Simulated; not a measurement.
# Ga started on a Si site next to a N vacancy in β-Si3N4, 41 atoms, charge −1 (first site at 0.232, 0.406, 0.417 in fractions of the cell)

All numbers come from an electronic-structure code (PAW, plane waves, no spin–orbit coupling) at the single k point (¼, ¼, ¼) without its symmetry partners. The atoms were relaxed with PBEsol in a fixed cell; other functionals are single points on those atoms unless said otherwise. The valence top and gap of the host come from its small cell on a dense mesh, with the band extrema sought between the mesh points, lined up by the mean potential, PBEsol gap 4.19 eV, HSE06 gap 5.76 eV. The charge correction uses an assumed dielectric constant of 8.

Cell: a = 7.625 Å, b = 7.625 Å, c = 8.731 Å, α = 90.00°, β = 90.00°, γ = 120.00°.

Nearest atoms after relaxation, from the placed atom (for vacancies from the middle of the vacant sites): N at 1.95 Å, N at 1.95 Å, N at 2.00 Å, Si at 2.57 Å, Si at 2.65 Å, Si at 2.94 Å, Si at 2.94 Å, N at 2.99 Å.

Chemical potentials μ are those of reference phases of the elements at zero temperature by the same functional (the usual solids, diamond for C, grey Sn, and the molecules H2, N2, O2, F2, Cl2, Br2 and S8).

```csv
functional,E(defect) − E(host) − Σ nμ + q·E_VBM (eV),monopole (eV),alignment (eV),formation energy at E_F = VBM (eV),moment (μB),"wall time, shared host"
PBEsol,7.68,0.33,0.04,8.05,1.0,7.5 s on NVIDIA GB300 (relaxation)
HSE06,8.66,0.33,0.05,9.04,1.0,15 s on NVIDIA GB300
```

HSE06 one-electron levels near the gap (the ten most localised at most), from the host's valence top, not corrected for the charge's images:

```csv
level (eV),spin,filling,atoms sharing it,element of the atom with most weight
-0.23,down,1.00,15.6,spread
2.29,up,1.00,7.3,Si
4.12,down,0.00,7.6,Si
5.35,up,0.00,10.7,Ga
5.54,down,0.00,11.4,Ga
5.76,up,0.00,14.4,spread
6.03,down,0.00,17.7,spread
```

All elements are taken at their own reference at once; growth conditions shift these energies, within the limits that competing phases set.

One k point and a cell of this size can leave errors of several tenths of an eV in such numbers.
